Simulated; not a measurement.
The numbers come from plane-wave PAW DFT: PBE, with U_eff = 2.5 eV on Co d, U_eff = 3.75 eV on Mn d (all-electron-ortho-atomic projectors), collinear spin, 420 eV, 5×5×5 Γ-centred k points, fermi-dirac occupations (width 0.1 eV). Nothing was relaxed.

Computed maps in the lattice plane spanned by b (left to right, 5.57 Å, 17 points from zero) and c (bottom to top, 5.57 Å, 17 points from zero), 60° apart, at height 0.264 along a. The fields are smooth PAW ones with compensation charges, not the true ones near nuclei.

Valence density. Digits on a logarithmic scale: 0 up to 0.03 e/Å³, each further digit a factor of 1.6, 9 from 1.3 e/Å³ up:
```
46776432356665323
45787542357897532
46899864358999853
45899985457999975
55799997546899996
55689998655689986
55568998655567876
55556777655545555
45666555566654333
45788755578875422
46899975579998643
45899997579999854
66799998668999976
88779998656899987
99977887655678877
89986565555555656
68986444455554444
```

Spin density. Ten even steps from '0' (-0.61 e/Å³) to '9' (0.18 e/Å³):
```
77667777777777777
77777777777777777
77777777777778777
77765677777889877
77765777777898777
88876787767788777
88877777766777777
78887777776677777
77777777777777777
77777777777777777
77767777777877777
77766777777776777
77776677777655777
66677667787766776
30267777788877776
60067777788877777
76367777778877777
```

Question: The cell is Mn2CoO4. Which atoms lie within 0.2 Å of this plane, and where (fractions of b and c)?

Answer: O at (0.26, 0.26), O at (0.74, 0.74), O at (0.26, 0.71), O at (0.71, 0.26). The whole cell:
```xyz
14
Lattice="0.0000 3.9362 3.9362 3.9362 0.0000 3.9362 3.9362 3.9362 0.0000" Properties=species:S:1:pos:R:3 pbc="T T T"
Co    0.9841    0.9841    0.9841
Co    6.8884    6.8884    6.8884
Mn    3.9362    3.9362    3.9362
Mn    3.9362    1.9681    1.9681
Mn    1.9681    1.9681    3.9362
Mn    1.9681    3.9362    1.9681
O     2.0775    2.0775    2.0775
O     5.7949    4.0457    4.0457
O     3.8268    3.8268    2.0775
O     4.0457    5.7949    4.0457
O     2.0775    3.8268    3.8268
O     5.7949    5.7949    5.7949
O     3.8268    2.0775    3.8268
O     4.0457    4.0457    5.7949
```

Magnetic state (reached from a saved solution, and it need not be the lowest): Co1 down, Co2 up, Mn3 down, Mn4 down, Mn5 up, Mn6 up.

Origin: a known structure type with other elements, at an estimated volume, so it need not be a known compound. Caveats: atoms or cell far from equilibrium.

Cost: the run behind this (14 atoms in its input) took 4.3 min of wall time on 2 threads (processor not recorded). The program was a development build.
